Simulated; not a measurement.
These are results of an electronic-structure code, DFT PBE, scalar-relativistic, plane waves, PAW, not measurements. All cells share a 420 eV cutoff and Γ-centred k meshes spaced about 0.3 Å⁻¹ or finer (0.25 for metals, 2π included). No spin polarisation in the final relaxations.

All energies are static (0 K, no zero-point motion). All come from trial cells, and lower structures may exist.

Problem. Order these relaxed structures of Sn₂TeAs₄ by energy, lowest first, with the energy over the lowest of them.
A. Space group I-42m (No. 121), tetragonal, a = 5.752 Å, c = 11.777 Å. Sn is surrounded by 4 As at 2.70 Å; Te has 4 As at 3.00 Å; As is surrounded by 2 Sn at 2.70 Å, 1 As at 2.72 Å, 1 Te at 3.00 Å and 2 As at 3.23 Å.
B. Space group P-42m (No. 111), tetragonal, a = 5.785 Å, c = 5.997 Å. Around Sn lie 4 As at 2.69 Å; Te has 4 As at 2.88 Å; As has 2 Sn at 2.69 Å, 1 Te at 2.88 Å, 1 As at 3.08 Å and 2 As at 3.43 Å.
C. Space group R-3m (No. 166), trigonal, a = 3.855 Å, c = 42.081 Å. Sn is surrounded by 3 Te at 3.09 Å and 3 As at 3.32 Å; Te has 6 Sn at 3.09 Å and 6 Te at 3.85 Å; As on its first site is surrounded by 3 As at 2.59 Å and 3 Sn at 3.32 Å; As on its second site is surrounded by 3 As at 2.59 Å and 3 As at 3.09 Å.
D. Space group R-3m (No. 166), trigonal, a = 4.074 Å, c = 35.631 Å. Sn has 6 As at 2.87–2.92 Å; Te has 6 As at 2.97 Å; around As on its first site lie 3 As at 2.78 Å and 3 Sn at 2.92 Å; around As on its second site lie 3 Sn at 2.87 Å and 3 Te at 2.97 Å.

Solution. C (0 meV/atom), A (10 meV/atom), D (25 meV/atom), B (62 meV/atom). Forms: C R-3m; A I-42m; D R-3m; B P-42m. Counting As or Te atoms around Sn (for each partner element, those within 1.25 times its shortest distance or 1.15 times the sum of covalent radii, where it is the nearest in units of that sum or under 1.3; a plus sign parts groups by distance over the sum of covalent radii): C has Sn 3+3; A has Sn 4; D has Sn 6; B has Sn 4. C holds As–As nets (shortest 2.59 Å) (bonds between like non-metal atoms; other contacts aren't counted). Even the lowest lies +0.05 eV/atom against the elements.

The k mesh leaves some 4 meV/atom of noise in the energy of each metallic cell. Weakly bound directions are ill-defined at this level, which has no dispersion term (R-3m at 25.8 Å³/atom), and this can change margins and order among such cells. These runs have no spin–orbit coupling, which can matter for Te. Cells relaxed within their symmetry can be saddle points; a later kick test found a lower structure for Sn2TeAs4 I-42m. Some types were kept out of the candidates beforehand, so the set may lack a known form.

Run times: 8 of the runs behind this (PBE cell relaxation; inputs of 7 atoms) needed 42 s to 15 min of wall time each (median 2.7 min), on one thread of Intel Xeon Platinum 8488C (Sapphire Rapids). Launch command: `dft run input.yaml --threads 1 --pin off --max-ram 2560MiB --backend cpu --events-out ev --progress --plain --runs-dir out`. The hosts were shared, so the times are rough. The program was a development build.
